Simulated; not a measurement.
input.yaml

```yaml
crystal:
  lattice:
    - [14.0, 0.0, 0.0]
    - [0.0, 14.4, 0.0]
    - [0.0, 0.0, 14.8]
  atoms:
    - { symbol: Ir, position: [0.5, 0.5, 0.5], spin: 1.0 }
  symmetry: { detect: false, time_reversal: true }
hamiltonian:
  xc: lda
  pseudopotentials:
    kind: paw
    paw:
      Ir: "pseudopotentials/Ir.paw"
basis:
  ecutwfc: 420
  fft_grid_basis: typed
kpoints:
  mp_grid: { grid: [1, 1, 1], shift: [0, 0, 0] }
magnetization:
  spin_polarized: true
scf:
  occupations: { method: fermi_dirac, width: 0.01 }
output:
  write_density: true
  write_potential: true
  elf: true
  volumetric_format: npy
```

Output

```
Warning: the record states the generating functional pbe (its physics header spells it `PBE`), which answers neither for hamiltonian.xc's functional nor for the lda family's — results may be inconsistent (PPs are generated against a specific XC)
Engine: dft, aarch64-unknown-linux-gnu
Pseudopotentials: kind: paw
Pseudopotential: Ir, paw, valence charge 17, recommended cutoff 420 eV (normal) 
Functional definition: SPW92
  exchange = slater_x
  correlation = pw_c
Crystal: 1 atoms, lattice volume = 2983.680 Å³
Basis set: ecut = 420 eV, 58327 PW (Γ)
Bands: 13, of which v1, the nominal top of the filled ones, is band 9 counted from 1 (8 counted from 0)
Symmetry: 1 space group operations
k-points: 1
Non-local potential: Ir, projectors of the file, l = 0: 3, l = 1: 2, l = 2: 2, l = 3: 1
PAW form: soft (Blöchl's): semilocal exchange-correlation on the pseudo side does not see the compensation charge
PAW frozen core: Ir, regenerated for the run's functional, and the local potential with it (the file was generated under x = pbe(κ = 0.804, μ = 0.2195149727645171), c = pbe(β = 0.06672455060314922))
PAW one-centre angular grid: Ir, 590 points (default); XC on 64 Gauss nodes
Initial density: superposition of atomic densities (neutral atoms: chi_scale 0, normalization atom)
Starting moments: Σ|m| = 1 μB on 1 of 1 site
Initial wavefunctions: pseudopotential atomic-orbital guess
Functional: x = slater, c = lda
iter 1 solved again at ethr=2.85e-4 eV; its pass at ethr=3.10e-3 eV (dr2=4.85e-2 eV) is discarded
SCF iter   1: F=—  HF=-11654.199045 eV  |F-HF|=—  |Δ(HF+E_count)|=         —  Δρ=6.80e-3 (↑6.80e-3 ↓5.94e-3)  dr2=4.89e-2  dr2_m=1.11e0  M=3.000 μB ∫|m|=3.004 μB  β_m=0.30  ethr=2.85e-4  ⟨swp⟩=2.0  Hψ=208  notcnv=0
Mixer restart at iter 1: flushing history
SCF iter   2: F=—  HF=-11654.059304 eV  |F-HF|=—  |Δ(HF+E_count)|=   1.40e-1  Δρ=4.68e-3 (↑4.68e-3 ↓4.07e-3)  dr2=2.59e-2  dr2_m=5.23e-1  M=3.000 μB ∫|m|=3.004 μB  β_m=0.63  ethr=2.85e-4  ⟨swp⟩=2.5  Hψ=46  notcnv=0
SCF iter   3: F=—  HF=-11653.985122 eV  |F-HF|=—  |Δ(HF+E_count)|=   7.42e-2  Δρ=4.26e-4 (↑1.64e-4 ↓4.26e-4)  dr2=6.13e-3  dr2_m=1.97e-3  M=3.000 μB ∫|m|=3.004 μB  β_m=0.81  ethr=1.52e-4  ⟨swp⟩=3.5  Hψ=63  notcnv=0
SCF iter   4: F=—  HF=-11654.001277 eV  |F-HF|=—  |Δ(HF+E_count)|=   1.62e-2  Δρ=3.05e-4 (↑3.05e-4 ↓1.58e-4)  dr2=2.10e-3  dr2_m=1.14e-3  M=3.000 μB ∫|m|=3.004 μB  β_m=0.74  ethr=3.61e-5  ⟨swp⟩=3.5  Hψ=65  notcnv=0
SCF iter   5: F=—  HF=-11653.999766 eV  |F-HF|=—  |Δ(HF+E_count)|=   1.51e-3  Δρ=4.34e-4 (↑3.53e-5 ↓4.34e-4)  dr2=7.41e-3  dr2_m=1.33e-3  M=3.000 μB ∫|m|=3.004 μB  β_m=0.56  ethr=1.24e-5  ⟨swp⟩=2.5  Hψ=53  notcnv=0  recentre
SCF iter   6: F=—  HF=-11654.001683 eV  |F-HF|=—  |Δ(HF+E_count)|=   1.92e-3  Δρ=3.77e-4 (↑1.22e-4 ↓3.77e-4)  dr2=3.87e-3  dr2_m=1.40e-3  M=3.000 μB ∫|m|=3.004 μB  β_m=0.40  ethr=1.24e-5  ⟨swp⟩=2.5  Hψ=45  notcnv=0
SCF iter   7: F=—  HF=-11654.005240 eV  |F-HF|=—  |Δ(HF+E_count)|=   3.56e-3  Δρ=1.05e-4 (↑3.24e-5 ↓1.05e-4)  dr2=2.39e-4  dr2_m=1.20e-4  M=3.000 μB ∫|m|=3.004 μB  β_m=0.70  ethr=1.24e-5  ⟨swp⟩=3.0  Hψ=50  notcnv=0
...
at 3 of the mixer's solves, the last at iteration 19, it left a direction of its history that read negative out of its fit and stepped the other way along it
WARN: The output density's exchange-correlation potential varies sharply where the density is thin. Do not read a vacuum level from v_tot or v_xc, or from such a field of the output density. On a cell that repeats whose density bears no net charge and no dipole along the vacuum's axis use v_es (v_loc + v_h of the components); under efield.dipole_correction with no amplitude use v_es + v_field, which holds any external_charges[].barrier, or the levels of the report's work_function block, which leave it out; under a non-zero efield.amplitude the vacuum is tilted and has no level; on a cell that repeats and bears such a dipole with no correction it is tilted too, and efield.dipole_correction with no amplitude gives each side of its ramp a level where efield: is served; in a cell that repeats whose density bears a net charge (total_charge, or a fill off its count) it is curved and has none; of a slab under crystal.periodic whose density bears no net charge use v_es, which has a level on each side, short of where the two are joined; of another it falls or rises all the way out and has none; of a slab beside external_charges read slab_vacuum_level instead, which it has where they leave it neutral. The grid or the basis barely resolves most such structure, and the values can differ between equally converged runs; as a rule a tighter scf.convergence.dr2_threshold does not remove it. Where the density itself ripples (under the LDA too) a higher basis.ecutwfc lessens it. The files hold the spikes' plane waves up to the density's cutoff. Files: v_tot_of_output_density and the like, and their columns of v_z.tsv (output.write_potential); v_xc_of_output_density and the like, and their columns of v_comp_z.tsv (output.write_potential_components). Measured: with its Gaussian average of σ = 0.25 Å subtracted twice, the exchange-correlation potential is over 0.1 eV at 78 of the grid points where the equally averaged density (valence and model cores) is under 1e-3 e/Å³, and 0.145 eV at the most among them, at an averaged density of 4.3e-6 e/Å³. The input density's (outcome.potential() and, of a run that writes arrays, v_tot and v_xc) is over 0.1 eV, so measured, at 78 points of its own thin density, 0.145 eV at the most. See output.write_potential in the manual, Limitations
SCF converged after 39 iterations
an eigenvalue changed by more than its tolerance at an iteration that met the thresholds in force, so the SCF went on 2 times, its first undamped step at iteration 38: the last check found none over its tolerance
Magnetization: 3.0000 μB (10.0000 up, 7.0000 down)
Absolute magnetization: 3.0039 μB (∫|ρ↑−ρ↓|, with the PAW one-centre terms)
Spin contamination: 0.0023 ħ² per cell (⟨S²⟩ above its minimum at these occupations)
Per-site moments (μB) at R_I (Å): [(3.0000033955107637, 5.775)]
Free energy (F): -11654.102833 eV
Harris-Foulkes:  -11654.102833 eV  (|F-HF|=5.54e-9)
Internal energy: -11654.090082 eV  (E = F + TS)
E sigma→0 (E₀):  -11654.096458 eV
Entropy (-TS):   -0.012751 eV (-12.751 meV/atom)
Fermi energy:    -5.390948 eV
--- Per-component energies (eV) ---
  E_band       = -569.087478
  E_kinetic    = 617.714515
  E_local      = -4728.266744  (includes V_loc(G=0)·N_el)
  E_nonlocal   = 86.379537
  E_hartree    = 1992.343558
  E_xc         = -257.589588
  E_vxc        = -288.486598  (∫ρ·V_xc dr)
  E_paw        = -8955.319796  (= ΣΔE_a)
  E_vpaw       = -241.120274  (= ΣTr[D̂ρ^β])
  E_aug_tail   = 0.000051  (compensation charges beyond the density's cutoff)
  E_ewald      = -409.763215
  E_core_change = 0.411602  (= ΣΔE_core)
  E_smearing   = -0.012751  (= −TS)
  E_closure    = -0.000000  (closes the sum)
  Σ components = -11654.102833   (vs F -11654.102833, Δ=0.00e0)
--- Band table (eV) ---
  k-point 0 ↑: bands = ["-96.9588", "-53.8833", "-53.8529", "-53.8529", "-7.1551", "-7.1550", "-6.7541", "-6.5386", "-6.5385", "-6.3919", "-1.2317", "-1.2306", "-1.1527"]
  k-point 0 ↓: bands = ["-95.9245", "-52.5866", "-52.5821", "-52.5821", "-5.4689", "-5.4689", "-5.3981", "-5.3839", "-5.2077", "-5.2077", "-0.7537", "-0.7391", "-0.7365"]
```

Command:

```sh
dft run input.yaml --threads 4 --pin off --max-ram 8192MiB --backend cpu --events-out ev --progress --plain --runs-dir out
```

On 4 threads of Arm Neoverse V2 (shared host) this took about 26 s of wall time and 95 s of CPU time, with 1.4 GiB at the peak.
